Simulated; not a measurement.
The calculation used DFT PBE, scalar-relativistic, plane waves, PAW. All cells share a 420 eV cutoff and Γ-centred k meshes spaced about 0.3 Å⁻¹ or finer (0.25 for metals, 2π included). No spin polarisation.

These are static total energies at zero pressure.

Two relaxed structures of In3BiO3:

A.

```
In Bi O
1.0
     3.27371    0.00000    0.00000
     0.00000    3.27371    0.00000
     0.00000    0.00000   11.28781
In Bi O
3 1 3
Direct
  0.00000 0.00000 0.00000
  0.50000 0.50000 0.25825
  0.50000 0.50000 0.74176
  0.00000 0.00000 0.50000
  0.50000 0.50000 0.00000
  0.00000 0.00000 0.18859
  0.00000 0.00000 0.81141
```

B.

```
In Bi O
1.0
     4.00522    2.31242    2.60192
    -4.00522    2.31242    2.60192
     0.00000   -4.62483    2.60192
In Bi O
3 1 3
Direct
  0.85102 0.36310 0.36310
  0.36310 0.36310 0.85102
  0.36310 0.85102 0.36310
  0.97067 0.97067 0.97067
  0.60288 0.18637 0.60288
  0.60288 0.60288 0.18637
  0.18637 0.60288 0.60288
```

Problem. Which would you expect to be lower, and how large is the difference?

Solution. B is lower, by 142 meV/atom. A has space group P4/mmm (No. 123), 17.3 Å³/atom and no gap on its mesh; B has space group R3m (No. 160), 20.7 Å³/atom and a gap of 0.36 eV. Counting O atoms around Bi and In (those within 1.25 times the shortest such distance or 1.15 times the sum of covalent radii, 1.27 where that leaves under three; a plus sign parts nearer from farther groups; the shortest distance is added where it exceeds 1.18 times the sum of covalent radii; a slash parts the counts of unlike sites), A has In 4+1/6, Bi 2 from 3.5 Å and B has In 3, Bi 3 from 3.0 Å. The lower one is the more open, so pressure narrows the difference. In A, around In on a site of symmetry 4/mmm lie 2 O at 2.13 Å and 4 O at 2.31 Å; Bi is surrounded by 4 Bi at 3.27 Å, 2 O at 3.52 Å and 8 In at 3.58 Å; O on a site of symmetry 4/mmm is surrounded by 4 In at 2.31 Å; 2 more sites not described. In B, In has 3 O at 2.17 Å and 1 Bi at 2.93 Å; Bi is surrounded by 3 In at 2.93 Å and 3 O at 3.02 Å; O has 3 In at 2.17 Å and 1 Bi at 3.02 Å. Both come from trial cells of a structure search.

These runs have no spin–orbit coupling, which can matter for Bi. Kohn–Sham gaps at this level usually fall short of measured ones. The missing spin–orbit coupling can work the other way here. Small gaps are read on the mesh alone, and bands can cross between its points. With atoms moved at random, B came back. A had no clear such test and can be a saddle point.

Wall times, where recorded: PBE cell relaxation (2 runs, 7 atoms), 37 s to 1.9 min each on one thread; PBE phonon run, 3.3 min on 3 threads. They ran on Intel Xeon 6975P-C (Granite Rapids). Launch command of the longest: `dft run input.yaml --threads 3 --pin off --max-ram 7680MiB --backend cpu --events-out ev --progress --plain --runs-dir out`. The times give a sense of scale, and aren't a controlled comparison. The hosts were shared, and the program was a development build.
